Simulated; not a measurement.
# Ta2O5 (P6/mmm) at 2 levels of theory

One geometry, relaxed with PBE; plane waves with PAW potentials, scalar-relativistic. No spin polarisation. Gaps are the least over mesh and band path; pressure is positive in compression.

```cif
data_structure
_symmetry_space_group_name_H-M 'P6/mmm'
_symmetry_Int_Tables_number 191
_cell_length_a 6.6194
_cell_length_b 6.6194
_cell_length_c 3.9013
_cell_angle_alpha 90.000
_cell_angle_beta 90.000
_cell_angle_gamma 120.000
_cell_volume 148.04
loop_
_atom_site_label
_atom_site_type_symbol
_atom_site_symmetry_multiplicity
_atom_site_Wyckoff_symbol
_atom_site_fract_x
_atom_site_fract_y
_atom_site_fract_z
_atom_site_occupancy
Ta1 Ta 2 d 0.33333 0.66667 0.50000 1
O1 O 2 c 0.33333 0.66667 0.00000 1
O2 O 3 g 0.00000 0.50000 0.50000 1
```

```json
{"level": "PBE", "cutoff (eV)": "420", "k mesh": "6×6×8", "gap (eV)": "2.49", "pressure (GPa)": "0.0"}
```

Q: What comes out on the same cell with PBEsol?

A:
```
 level  cutoff (eV)  k mesh  gap (eV)  pressure (GPa)
PBEsol          420   6×6×8      2.41            -3.0
```

Spin-orbit coupling matters for the bands of heavy elements and is left out.

The cell was found from a structure generator's guess, not taken from experiment.

Wall-clock times with 7 atoms in the input, where recorded: PBE cell relaxation, 6 s; PBE single point, 30 s; PBEsol single point, 30 s. They ran on 4 threads of Arm Neoverse V1. This isn't a like-for-like benchmark. The hosts were shared with other jobs. The program was a development build.
